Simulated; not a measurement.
Input

```yaml
crystal:
  lattice:
    - [0.0, 1.8835395474, 1.8835395474]
    - [1.8835395474, 0.0, 1.8835395474]
    - [1.8835395474, 1.8835395474, 0.0]
  atoms:
    - { symbol: V, position: [0.0, 0.0, 0.0] }
hamiltonian:
  xc: pbe
  pseudopotentials:
    kind: paw
    paw:
      V: "pseudopotentials/V.paw"
basis:
  ecutwfc: 420
  fft_grid_basis: typed
kpoints:
  mp_grid: { grid: [16, 16, 16], shift: [0, 0, 0] }
magnetization:
  spin_polarized: false
scf:
  occupations: { method: fermi_dirac, width: 0.1 }
  lower_state_search: "off"
output:
  stress: true
```

Terminal output

```
Engine: dft, x86_64-unknown-linux-gnu
Pseudopotentials: kind: paw
Pseudopotential: V, paw, valence charge 13, recommended cutoff 420 eV (normal) 
Functional definition: PBE
  parameter kappa = 0.804
  parameter beta = 0.06672455060314922
  exchange = pbe_x(kappa = kappa, mu = beta*pi^2/3)
  correlation = pbe_c(beta = beta)
Crystal: 1 atoms, lattice volume = 13.365 Å³
Basis set: ecut = 420 eV, 259 PW (Γ)
Bands: 11, of which v1, the nominal top of the filled ones, is band 7 counted from 1 (6 counted from 0)
Symmetry: 48 space group operations
Space group: Fm-3m (ITA 225), of the structure as read, at distance tolerance 2.4e-5 Å
k-points: 145 of 4096
Non-local potential: V, projectors of the file, l = 0: 3, l = 1: 2, l = 2: 3, l = 3: 1
PAW form: soft (Blöchl's): semilocal exchange-correlation on the pseudo side does not see the compensation charge
PAW one-centre angular grid: V, 590 points (default); XC on 64 Gauss nodes
Initial density: superposition of atomic densities (neutral atoms: chi_scale 0, normalization atom), corrected by the library's trained network
Initial wavefunctions: pseudopotential atomic-orbital guess
Functional: x = pbe(κ = 0.804, μ = 0.2195149727645171), c = pbe(β = 0.06672455060314922)
SCF iter   1: F=—  HF=-2912.183061 eV  |F-HF|=—  |Δ(HF+E_count)|=         —  Δρ=1.55e-3  dr2=9.29e-5  ethr=1.77e-3  ⟨swp⟩=4.0  Hψ=7944  notcnv=0
SCF iter   2: F=—  HF=-2912.183081 eV  |F-HF|=—  |Δ(HF+E_count)|=   2.00e-5  Δρ=8.05e-4  dr2=2.42e-5  ethr=7.15e-7  ⟨swp⟩=1.6  Hψ=2954  notcnv=0
SCF iter   3: F=—  HF=-2912.183134 eV  |F-HF|=—  |Δ(HF+E_count)|=   5.32e-5  Δρ=2.00e-4  dr2=3.68e-6  ethr=1.86e-7  ⟨swp⟩=3.0  Hψ=2594  notcnv=0
iter 4 did not close the SCF: its close was put off for the readings that it lacked (scf_convergence_deferred on its scf_iter line)
SCF iter   4: F=-2912.183133 eV  HF=-2912.183133 eV  |F-HF|=2.34e-8  |Δ(HF+E_count)|=   1.15e-6  Δρ=3.58e-5  dr2=6.18e-8  ethr=2.83e-8  ⟨swp⟩=2.7  Hψ=2432  notcnv=0
iter 5 did not close the SCF: its close was put off for the readings that it lacked (scf_convergence_deferred on its scf_iter line)
SCF iter   5: F=-2912.183133 eV  HF=-2912.183133 eV  |F-HF|=2.66e-10  |Δ(HF+E_count)|=   7.27e-9  Δρ=5.47e-6  dr2=1.80e-9  ethr=4.75e-10  ⟨swp⟩=2.7  Hψ=2582  notcnv=0
SCF iter   6: F=-2912.183133 eV  HF=-2912.183133 eV  |F-HF|=4.73e-11  |Δ(HF+E_count)|=  6.07e-10  Δρ=1.19e-6  dr2=8.65e-11  ethr=1.38e-11  ⟨swp⟩=1.0  Hψ=4425  notcnv=0
SCF 1 converged in 6 iterations: F = -2912.183133 eV  dr2 = 8.65e-11
SCF converged after 6 iterations
Free energy (F): -2912.183133 eV
Harris-Foulkes:  -2912.183133 eV  (|F-HF|=4.73e-11)
Internal energy: -2912.126917 eV  (E = F + TS)
E sigma→0 (E₀):  -2912.155025 eV
Entropy (-TS):   -0.056216 eV (-56.216 meV/atom)
Fermi energy:    17.014844 eV
--- Per-component energies (eV) ---
  E_band       = -142.116339
  E_kinetic    = 336.748766
  E_local      = -888.109069  (includes V_loc(G=0)·N_el)
  E_nonlocal   = -45.586726
  E_hartree    = 408.996190
  E_xc         = -130.619719
  E_vxc        = -165.607532  (∫ρ·V_xc dr)
  E_paw        = -1112.641904  (= ΣΔE_a)
  E_vpaw       = -197.554086  (= ΣTr[D̂ρ^β])
  E_aug_tail   = 0.000249  (compensation charges beyond the density's cutoff)
  E_ewald      = -1480.914704
  E_smearing   = -0.056216  (= −TS)
  E_closure    = 0.000000  (closes the sum)
  Σ components = -2912.183133   (vs F -2912.183133, Δ=0.00e0)
--- Stress (GPa, compression-positive) ---
        7.734164       0.000000      -0.000000
        0.000000       7.734164      -0.000000
        0.000000      -0.000000       7.734164
  P = ⅓ Tr σ = 7.7342 GPa (77.342 kbar)
```

Launched by

```sh
dft run input.yaml --threads 1 --pin off --max-ram 3584MiB --backend cpu --events-out ev --progress --plain --runs-dir out
```

On 1 thread of Intel(R) Xeon(R) Platinum 8259CL CPU @ 2.50GHz (Skylake/Cascade Lake) (shared host) this took about 2.3 s of wall time and 2 s of CPU time.
